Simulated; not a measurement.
# NaI: a single-point run

Aim: a sound single-point run of NaI. The structure is shown as the input types it. The cell is built on a prototype (CsCl type) and needn't be the phase found in nature.

Program: an electronic-structure code. Level of theory: density functional or hybrid calculation with the settings of its input, plane waves (as first typed). These are calculated values, not measurements.

5 further runs of the same task are left out: 5 that didn't finish.

**1. The starting structure**

The structure is cubic, space group Pm-3m (No. 221). The conventional cell has a = 4.041 Å, b = 4.041 Å, c = 4.041 Å, α = 90.00°, β = 90.00°, γ = 90.00°. Around Na (site symmetry m-3m) lie 8 I at 3.50 Å. Around I (site symmetry m-3m) lie 8 Na at 3.50 Å.

Coordinates:

```cif
data_structure
_symmetry_space_group_name_H-M 'Pm-3m'
_symmetry_Int_Tables_number 221
_cell_length_a 4.0405
_cell_length_b 4.0405
_cell_length_c 4.0405
_cell_angle_alpha 90.000
_cell_angle_beta 90.000
_cell_angle_gamma 90.000
_cell_volume 65.97
loop_
_atom_site_label
_atom_site_type_symbol
_atom_site_symmetry_multiplicity
_atom_site_Wyckoff_symbol
_atom_site_fract_x
_atom_site_fract_y
_atom_site_fract_z
_atom_site_occupancy
Na1 Na 1 a 0.00000 0.00000 0.00000 1
I1 I 1 b 0.50000 0.50000 0.50000 1
```

**2. Running it**

File input.yaml:

```yaml
crystal:
  lattice:
    - [4.0405365579, 0.0, 0.0]
    - [0.0, 4.0405365579, 0.0]
    - [0.0, 0.0, 4.0405365579]
  atoms:
    - { symbol: Na, position: [0.0, 0.0, 0.0] }
    - { symbol: I, position: [0.5, 0.5, 0.5] }
kpoints:
  mp_grid: { grid: [4, 4, 4] }
hamiltonian:
  xc: pbesol
scf:
  occupations: { method: fixed }
  n_extra_bands: 4
  convergence: { dr2_threshold: 0.01 }
  max_iter: 52
output:
  forces: true
  stress: true
  eigenvalues: true
```

Launch:

```bash
$ dft run input.yaml --threads 4 --pin off --max-ram 3686MiB --backend cpu --events-out ev --progress --plain --runs-dir out
```

**Question.** How will this run end, and is anything wrong with its input?

This run ends as converged, with warnings (force scf threshold loose, stress scf threshold loose). Its log warns: «scf.convergence.dr2_threshold = 1e-2 eV is looser than this run's default, which is 1e-7 eV or tighter. The error in the forces grows as the threshold's square root ...»

The threshold asked is loose, but the program put off the close and ended at dr2 = 1.3e-8, so little accuracy was lost here.

Run again and compare: delete scf.convergence.dr2_threshold (the default then holds).

Cost: of two timed runs behind this (inputs of 2 atoms), the shorter took 1.4 s of wall time and the longer 1.9 s, on 4 threads (processor not recorded). For example: PBEsol single point, 1.9 s. The program was a development build.
